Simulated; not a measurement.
**rocksalt-structured LuP: a workflow**

Computed with an electronic-structure code (plane waves, PAW, 500 eV cutoff): r²SCAN, scalar-relativistic, no spin polarisation, Γ-centred 10×10×10 mesh, 0.05 eV Gaussian smearing; PAW files: the program's generated set soft_2.

The cell was built from a prototype; rock salt is the usual structure of such lanthanide and actinide compounds.

The first cell:

```
Lu P
1.0
     0.00000    2.82100    2.82100
     2.82100    0.00000    2.82100
     2.82100    2.82100    0.00000
Lu P
1 1
Direct
  0.50000 0.50000 0.50000
  0.00000 0.00000 0.00000
```

The first steps of the search for zero pressure:

| run | level | k-mesh | kind | V (Å³/atom) | P (GPa) | gap on the mesh (eV) |
| --- | --- | --- | --- | --- | --- | --- |
| 1 | PBE, 420 eV | 6×6×6 | fixed cell | 22.45 | -4.8 | metal |

(1) At which volume does r²SCAN reach zero pressure?

Answer:

(1) 21.02 Å³/atom, about 6.3 % under the start.

The steps that followed:

| run | level | k-mesh | kind | V (Å³/atom) | P (GPa) | E − E(final) (meV/atom) | gap on the mesh (eV) |
| --- | --- | --- | --- | --- | --- | --- | --- |
| 2 | PBE, 420 eV | 6×6×6 | fixed cell | 21.73 | -2.3 | – | metal |
| 3 | PBE, 420 eV | 6×6×6 | fixed cell | 21.17 | 0.0 | – | metal |
| 4 | r²SCAN | 10×10×10 | fixed cell | 21.17 | -0.6 | 0.3 | metal |
| 5 | r²SCAN | 10×10×10 | fixed cell | 21.08 | -0.2 | 0.0 | metal |
| 6 | r²SCAN | 10×10×10 | fixed cell | 21.02 | 0.0 | 0.0 | metal |

Cell and atoms are those of this level's equilibrium.

The final structure (symmetry read at 0.01 Å). The structure is cubic, space group Fm-3m (No. 225). The conventional cell has a = 5.520 Å, b = 5.520 Å, c = 5.520 Å, α = 90.00°, β = 90.00°, γ = 90.00°. Lu (site symmetry m-3m) has 6 P at 2.76 Å as nearest neighbours. Around P (site symmetry m-3m) lie 6 Lu at 2.76 Å. (Shells end 15 % past the nearest neighbour.)

| atom | site | symmetry | x | y | z |
| --- | --- | --- | --- | --- | --- |
| Lu | 4b | m-3m | 0.5000 | 0.0000 | 0.0000 |
| P | 4a | m-3m | 0.0000 | 0.0000 | 0.0000 |

- At the final geometry the gap, band path included, is zero (metallic).
- The equation of state gives B0 = 95 GPa and B0′ = 3.8.
- Against the elements' standard states, run alike and uncorrected, the formation energy is -1.81 eV/atom.

**What lies behind the numbers.**

Formal charges Lu³⁺, P³⁻ balance and leave closed shells on every ion, yet the run finds no gap: the anions' valence bands overlap the cations' empty bands by 0.9 eV on the mesh. A better functional would shrink the overlap, but with one this large it would likely leave a semimetal or metal.

Bader charges against formal ones: Lu +1.81 (+3), P −1.81 (−3). The cations give up 60 % of the formal charge; Bader charges stay under formal ones because the anions' density reaches into the cations' basins, the more so the higher the formal charge and the softer the anion.

For elements this heavy, spin–orbit coupling would shift levels and gaps; it isn't included here.

Wall time of the runs with 2 atoms in the input, where recorded: PBE single point (3 runs), 0.56 to 1.1 s each; r2SCAN single point (9 runs), 2.5 to 13 s each. They ran on 2 threads of Arm Neoverse V2. Launch command: `dft run input.yaml --threads 2 --pin off --max-ram 2662MiB --backend cpu --events-out ev --progress --plain --runs-dir out`. This isn't a like-for-like benchmark. The hosts were shared, and the program was a development build.
